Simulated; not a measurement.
Level of theory: DFT PBE, scalar-relativistic, plane waves, PAW. Settings: cutoff 420 eV, Γ-centred meshes spaced at most about 0.3 Å⁻¹, and about 0.25 Å⁻¹ or finer for metals (2π included), Gaussian smearing. No spin polarisation.

Each guess is relaxed in cell and atoms at zero pressure, on a coarse mesh first where it starts far from rest and then on a converged one. The steps can't lower the symmetry of the start, but it can rise. Energies are static (0 K, no zero-point motion).

Two unrelaxed guesses for Zr3TiSi8:

A.

Space group Amm2 (No. 38). a = 7.164 Å, b = 3.592 Å, c = 14.501 Å, α = 90.00°, β = 90.00°, γ = 90.00°
```json
{"atom": "Zr", "site": "4c", "symmetry": ".m.", "x": "0.2500", "y": "0.0000", "z": "0.3941"}
{"atom": "Zr", "site": "2b", "symmetry": "mm2", "x": "0.5000", "y": "0.5000", "z": "0.1059"}
{"atom": "Ti", "site": "2a", "symmetry": "mm2", "x": "0.0000", "y": "0.5000", "z": "0.1059"}
{"atom": "Si", "site": "2a", "symmetry": "mm2", "x": "0.0000", "y": "0.5000", "z": "0.4485"}
{"atom": "Si", "site": "2b", "symmetry": "mm2", "x": "0.5000", "y": "0.5000", "z": "0.4485"}
{"atom": "Si", "site": "4c", "symmetry": ".m.", "x": "0.2500", "y": "0.0000", "z": "0.0515"}
{"atom": "Si", "site": "4c", "symmetry": ".m.", "x": "0.2500", "y": "0.5000", "z": "0.2503"}
{"atom": "Si", "site": "2a", "symmetry": "mm2", "x": "0.0000", "y": "0.0000", "z": "0.2498"}
{"atom": "Si", "site": "2b", "symmetry": "mm2", "x": "0.5000", "y": "0.0000", "z": "0.2498"}
```

B.

Space group C222 (No. 21). a = 4.951 Å, b = 8.532 Å, c = 8.833 Å, α = 90.00°, β = 90.00°, γ = 90.00°
```csv
atom,site,symmetry,x,y,z
Zr,4k,..2,0.2500,0.2500,0.2500
Zr,2d,222,0.0000,0.0000,0.5000
Ti,2b,222,0.5000,0.0000,0.0000
Si,8l,1,0.7500,0.0874,0.2500
Si,4g,.2.,0.5000,0.3374,0.0000
Si,4h,.2.,0.5000,0.8374,0.5000
```

Question: Do they relax into the same structure? If not, which is lower?

Answer: No. A ends lower, by 82 meV/atom. A: Amm2 at 15.5 Å³/atom → Amm2 at 16.2 Å³/atom; B: C222 at 15.5 Å³/atom → C222 at 16.1 Å³/atom. Counting Si atoms around Ti and Zr (those within 1.25 times the shortest such distance or 1.15 times the sum of covalent radii, 1.27 where that leaves under three), the end of A and the end of B both have Zr 10, Ti 10. The end of A holds Si–Si nets (shortest 2.38 Å); in the end of B the shortest Si–Si distance is 2.58 Å, near bonding range too. End of A. Conventional cell: a = 7.304 Å, b = 3.670 Å, c = 14.520 Å. Around Zr on a site of symmetry m lie 8 Si at 2.70–2.84 Å, 2 Si at 3.02 Å, 5 Zr at 3.55–3.67 Å and 1 Ti at 3.56 Å; around Ti lie 8 Si at 2.64–2.73 Å, 2 Si at 2.92 Å, 4 Zr at 3.56–3.65 Å and 2 Ti at 3.67 Å; Si on a site of symmetry mm2 has 2 Si at 2.38 Å, 4 Zr at 2.70 Å and 2 Ti at 2.92 Å; 6 more sites not described. End of B. Conventional cell: a = 5.043 Å, b = 8.608 Å, c = 8.892 Å. Zr on a site of symmetry 2 is surrounded by 10 Si at 2.67–2.95 Å, 2 Ti at 3.33 Å and 2 Zr at 3.35 Å; Ti has 4 Si at 2.63 Å, 6 Si at 2.86–2.96 Å and 4 Zr at 3.33 Å; Si on a site of symmetry 1 is surrounded by 3 Si at 2.58–2.72 Å, 1 Ti at 2.63 Å, 4 Zr at 2.73–2.95 Å, 2 Si at 2.95–3.01 Å and 4 Si at 3.30–3.39 Å; 3 more sites not described.

Cells without such a test can be saddle points. Shaken at random and relaxed again, the end of A came back.
